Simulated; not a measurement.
Relaxing BW

Level of theory: DFT PBE, scalar-relativistic, plane waves, PAW.

BW was placed on the CuAu (L1_0) structure type (P4/mmm, No. 123), with B in place of Cu, W in place of Au, at a guessed volume.

Input of the last, converged step (default PAW datasets):

```yaml
crystal:
  lattice:
    - [2.7958136002, 0.0, 0.0]
    - [0.0, 2.7958136002, 0.0]
    - [0.0, 0.0, 2.7958136002]
  atoms:
    - { symbol: B, position: [0.5, 0.5, 0.5] }
    - { symbol: W, position: [0.0, 0.0, 0.0] }
basis:
  ecutwfc: 420
kpoints:
  mp_grid: { grid: [20, 20, 20] }
hamiltonian:
  xc: pbe
scf:
  occupations: { method: gaussian, width: 0.1 }
output:
  forces: true
  stress: true
  eigenvalues: true
relax:
  adjacent_minimum: "off"
  f_tol: 0.01
  max_steps: 80
  cell: { stress_tol: 0.05 }
```

Launched as:

```bash
dft run input.yaml --threads 1 --pin off --max-ram 2560MiB --backend cpu --events-out ev --progress --plain --runs-dir out
```

The program printed at the end:

```
SCF converged after 7 iterations
Free energy (F): -10540.033327 eV
Harris-Foulkes:  -10540.033327 eV  (|F-HF|=7.28e-12)
Internal energy: -10540.028755 eV  (E = F + TS)
E sigma→0 (E₀):  -10540.031041 eV
Entropy (-TS):   -0.004572 eV (-2.286 meV/atom)
Fermi energy:    19.686377 eV
--- Per-component energies (eV) ---
  E_band       = -78.941757
  E_kinetic    = 499.244935
  E_local      = -694.567642  (includes V_loc(G=0)·N_el)
  E_nonlocal   = 12.457047
  E_hartree    = 254.583752
  E_xc         = -299.331258
  E_vxc        = -277.362625  (∫ρ·V_xc dr)
  E_paw        = -8641.210632  (= ΣΔE_a)
  E_vpaw       = -127.880909  (= ΣTr[D̂ρ^β])
  E_aug_tail   = -0.000067  (compensation charges beyond the density's cutoff)
  E_ewald      = -1671.204891
  E_smearing   = -0.004572  (= −TS)
  E_closure    = 0.000000  (closes the sum)
  Σ components = -10540.033327   (vs F -10540.033327, Δ=0.00e0)
--- Forces (eV/Å), atoms counted from 1 ---
  atom   1  B      0.00000000     0.00000000     0.00000000
  atom   2  W      0.00000000     0.00000000     0.00000000
  max |Σ_I F_I| component: 6.57e-30 eV/Å
--- Stress (GPa, compression-positive) ---
        0.000175       0.000000       0.000000
        0.000000       0.000175       0.000000
        0.000000       0.000000       0.000175
  P = ⅓ Tr σ = 0.0002 GPa (0.002 kbar)
--- Relaxed structure (3 steps of the walk, 3 accepted, 1 SCFs on fresh bases) ---
  F+E_penalty+E_count = -10540.03332744 eV   max|allowed force component| = 1.972e-30 eV/Å   (the final SCF, on the basis selected at the relaxed cell)
  cell:  # Å, volume = 21.8589 Å³
    - [2.796035, 0.000000, 0.000000]
    - [0.000000, 2.796035, 0.0]
    - [0.000000, 0.0, 2.796035]
  atoms:
    - { symbol: B, position: [0.500000, 0.500000, 0.500000] }
    - { symbol: W, position: [0.000000, 0.000000, 0.000000] }
```

Total energies depend on the potentials used, so only differences within one code and one set of settings carry meaning.

The result has space group Pm-3m (No. 221). B has 8 W at 2.42 Å and 6 B at 2.80 Å; W is coordinated by 8 B at 2.42 Å and 6 W at 2.80 Å.

Against the elements it lies at 0.35 eV/atom. Energies over the elements count from the elements' standard structures at the same level, with no empirical corrections.

For metals, differences of a few meV/atom aren't resolved. Spin–orbit coupling is left out.

A structure relaxed within its symmetry needn't be a true minimum.

Cost: 5 timed runs behind this took 0.82 to 22 s of wall time each (median 3.5 s), on 1 to 8 threads (processor not recorded). Among them: PBE single point, 1.2 s on one thread; PBE cell relaxation (2 runs), 8.6 to 22 s each on one thread. The times give a sense of scale, and aren't a controlled comparison. The program was a development build.
